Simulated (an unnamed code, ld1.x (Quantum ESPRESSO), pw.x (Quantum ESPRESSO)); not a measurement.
## Equation-of-state test of one RRKJ potential (vanadium)

* Element: V (Z = 23)
* Generator: ld1.x (Quantum ESPRESSO) 7.5
* Type: norm-conserving RRKJ (Kleinman–Bylander form)
* Functional: PBE
* Relativity: scalar-relativistic
* Frozen core: [Ar]
* Valence charge: 5
* Reference configuration: 3d3 4s2 4p0
* Partial waves: 4p (bound, empty): rc 2.55 bohr; 3d (bound): rc 1.95 bohr; 4s (bound): rc 2.40 bohr
* Local potential: the s channel
* Core correction: none

Crystal test: sc V in pw.x 7.5, no spin, 13³ k-points, Fermi–Dirac smearing 0.01 Ry, cutoffs 75/300 Ry. The reference is all-electron LAPW (unnamed code) with the same functional, mesh and smearing; V0 and B0 come from Birch–Murnaghan fits to the pressures at five volumes. Errors are pseudo minus all-electron; Δ is the rms difference of the E(V) curves that follow from these fits, minima aligned, over ±6 % about the mean V0. Mesh and smearing are coarse, so the numbers serve the comparison and aren't converged zero-temperature values; the lattice is a test structure that the element need not adopt.

All-electron: a0 = 2.449 Å (V0 = 14.69 Å³/atom), B0 = 134.7 GPa.

How far does the potential miss the all-electron equation of state?

mean pressure error (GPa): +21.24. The pressure does not cross zero within the volumes sampled, so no fit is given. The largest radius (2.55 bohr) exceeds half the bond length (2.31 bohr), so the spheres overlap, which is one possible source of error among others. This is a poor potential for the solid.

| V (Å³/atom) | P all-electron (GPa) | P pseudo (GPa) |
| --- | --- | --- |
| 13.854 | 8.87 | 32.20 |
| 14.218 | 4.70 | 26.93 |
| 14.583 | 1.01 | 22.19 |
| 14.948 | -2.25 | 17.92 |
| 15.312 | -5.14 | 14.11 |

At the middle volume, how do free energy and pressure move when the wave cutoff is lowered (ecutrho kept at four times it)?

| cutoff (Ry) | shift of F (meV/atom) | shift of P (GPa) |
| --- | --- | --- |
| 34 | +1747.8 | -113.86 |
| 45 | +38.1 | -4.84 |
| 60 | +8.3 | -0.52 |

The run at the middle volume (84 k-points, 9 iterations) took about 7.2 s on one core of a shared host (Neoverse-V1, 32 threads, 247 GiB, load 18).
